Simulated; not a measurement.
## TiAs: pressure and energy less free atoms against volume per atom

All results are calculated. Periodic Kohn-Sham DFT of a crystal at fixed atoms; pressure and stress are positive in compression; the energy is the free energy less that of spherical unpolarised free atoms; site moments are those in the method's own spheres, positive along +z.

Cell of the first row (space group F-43m, No. 216):
```
TiAs
1.0
      0.0000     2.8325     2.8325
      2.8325     0.0000     2.8325
      2.8325     2.8325     0.0000
Ti As
1 1
Direct
  0.00000 0.00000 0.00000
  0.25000 0.25000 0.25000
```

Settings of every row: method all-electron LAPW; functional PBE; relativity scalar; k mesh 12x12x12; filling fermi-dirac; smearing width 0.03 eV; basis error target 1 meV/atom; nucleus gaussian.

Atom start moment: 0 on all atoms.

Limits: the cell comes from a prototype or a list of computed structures and needn't be the stable phase.

```
row  volume per atom (Å³)  pressure (GPa)  energy less free atoms (eV/atom)
  1                22.724           4.205                           -5.9625
  2                23.322           1.966                           -5.9739
  3                 23.92               ?                                 ?
  4                24.518          -1.743                           -5.9741
  5                25.116          -3.273                           -5.9647
```

Question: what pressure and energy less free atoms should row 3 give?

Worked fit of pressure. Take u = (V_r/V)^(2/3) − 1 with V_r = 23.92 Å³ an atom, which is twice the finite (Eulerian) strain; such expansions in the strain, on which the Birch-Murnaghan equation of state is built, carry the rest volume and the bulk modulus. The shown rows have u = 0.03479, 0.01702, -0.01633, -0.032. Least squares give pressure = −0.0058 + 111.141 × u + 283.64 × u² GPa; a straight line predicts inner rows, each left out in turn, worse (root mean square 0.18 against 0.0051 GPa). The rows lie off it by 0.001, -0.002, 0.002, -0.001. The pressure vanishes at u = 0.0001, or V = 23.92 Å³ an atom, and there the bulk modulus at fixed shape and fractions is B = −V dP/dV = (2/3)(1 + u) dP/du = 74.1 GPa. The withheld row has u = 0, so the fit gives −0.0058 + 111.141 × (0) + 283.64 × (0)² = -0.006 GPa.

The calculation gave -0.007 GPa. The fit lies 0.001 GPa (14 % of the value, 0.013 % of the column's range) above it, one unit of the last digit.

Worked fit of energy less free atoms. Take u = (V_r/V)^(2/3) − 1 with V_r = 23.92 Å³ an atom, which is twice the finite (Eulerian) strain; such expansions in the strain, on which the Birch-Murnaghan equation of state is built, carry the rest volume and the bulk modulus. The shown rows have u = 0.03479, 0.01702, -0.01633, -0.032. Least squares give energy less free atoms = −5.97745 − 0.0018 × u + 12.399 × u² eV/atom; a straight line predicts inner rows, each left out in turn, worse (root mean square 0.008 against 3e-05 eV/atom). All shown rows lie on it to the printed digit. Its lowest point lies at u = 0.0001, or V = 23.92 Å³ an atom, and the curvature there gives the bulk modulus at fixed shape and fractions, B = (4/9)(1 + u)² E″(u)/V = 73.8 GPa. The withheld row has u = 0, so the fit gives −5.97745 − 0.0018 × (0) + 12.399 × (0)² = -5.9775 eV/atom.

The calculation gave -5.9774 eV/atom. The fit lies 0.0001 eV/atom (0.67 % of the column's range) below it, one unit of the last digit.

Cost: 5 timed runs behind this (inputs of 2 atoms) took 29 to 35 s of wall time each (median 32 s), on one thread (processor not recorded). The program was a development build.
